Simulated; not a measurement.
## Trial structures of Hf2SnS2: starts and ends

Method: DFT PBE, scalar-relativistic, plane waves, PAW. Settings: cutoff 420 eV, Γ-centred meshes spaced at most about 0.3 Å⁻¹, and about 0.25 Å⁻¹ or finer for metals (2π included), Gaussian smearing. No spin polarisation in the final relaxations.

Each guess was relaxed in cell and atoms at zero pressure, within the symmetry of its start. These are static total energies at zero pressure. Coordination counts S atoms around Hf and Sn (those within 1.25 times the shortest such distance or 1.15 times the sum of covalent radii; the shortest distance is added where it is long for a bond).

| guess | made from | start group | V start (Å³/atom) | end group | V end (Å³/atom) | coordination at the end | gap on mesh (eV) | E over the lowest end (meV/atom) |
| --- | --- | --- | --- | --- | --- | --- | --- | --- |
| 1 | CaCd2As2 type | P-3m1 | 22.9 | P-3m1 | 21.9 | Hf 4, Sn 6 from 3.7 Å | 0 | 0 |
| 2 | CeMg2Si2 type | P4/mmm | 25.1 | P4/mmm | 22.4 | Hf 4, Sn 8 from 3.4 Å | 0 | 356 |
| 3 | CsCo2S2 type | I4/mmm | 19.9 | ? | ? | ? | ? | ? |
| 4 | PrAl2Ga2 type | C2/m | 23.1 | I4/mmm | 21.5 | Hf 4, Sn 8 from 3.7 Å | 0 | 111 |

Guess 3 as it starts:

```xyz
5
Lattice="-1.8519 1.8519 7.2468 1.8519 -1.8519 7.2468 1.8519 1.8519 -7.2468" Properties=species:S:1:pos:R:3 pbc="T T T"
Hf    0.0000    1.8519    3.6234
Hf    1.8519    0.0000    3.6234
Sn    0.0000    0.0000    0.0000
S     0.0000    0.0000    4.9779
S     0.0000    0.0000    9.5157
```

Task: Fill in the missing row: what does this guess relax into, and where does it rank?

Result: It ends in space group I4/mmm (No. 139), with a = 4.671 Å, c = 9.699 Å, 21.2 Å³/atom and no gap. It lies 9 meV/atom over the lowest end, above guess 1 and below guess 4. Counting S atoms around Hf and Sn, this end has Hf 4, Sn 10 from 3.4 Å and the lowest (guess 1) has Hf 4, Sn 6 from 3.7 Å.

```cif
data_structure
_symmetry_space_group_name_H-M 'P 1'
_symmetry_Int_Tables_number 1
_cell_length_a 5.8674
_cell_length_b 5.8674
_cell_length_c 5.8674
_cell_angle_alpha 133.083
_cell_angle_beta 133.083
_cell_angle_gamma 68.523
_cell_volume 105.82
loop_
_atom_site_label
_atom_site_type_symbol
_atom_site_fract_x
_atom_site_fract_y
_atom_site_fract_z
_atom_site_occupancy
Hf1 Hf 0.75000 0.25000 0.50000 1
Hf2 Hf 0.25000 0.75000 0.50000 1
Sn1 Sn 0.00000 0.00000 0.00000 1
S1 S 0.34905 0.34905 0.00000 1
S2 S 0.65095 0.65095 0.00000 1
```

The zero of energy is the elements' standard structures at the same level; no fitted shifts are applied. The references include grey tin.

Task: Is the lowest end bound against the elements?

Result: Yes: its formation energy is −0.83 eV/atom. Whether it is stable depends on the other phases of the system, which aren't compared here.

The k mesh leaves some 4 meV/atom of noise in the energy of each metallic cell. These runs have no spin–orbit coupling, which can matter for Hf. The reference form of S is held partly by dispersion forces, which this level lacks. Cells relaxed within their symmetry can be saddle points. A lower structure may well exist outside this small set. Some candidate types were left out of the draw beforehand, so a known form may be missing.

Time and hardware: 4 of the runs behind this (PBE cell relaxation; inputs of 5 atoms) took 89 s to 4.3 min of wall time each, on one thread of Arm Neoverse V2. Launch command: `dft run input.yaml --threads 1 --pin off --max-ram 2560MiB --backend cpu --events-out ev --progress --plain --runs-dir out`. The hosts were shared, so the times are rough. The program was a development build.
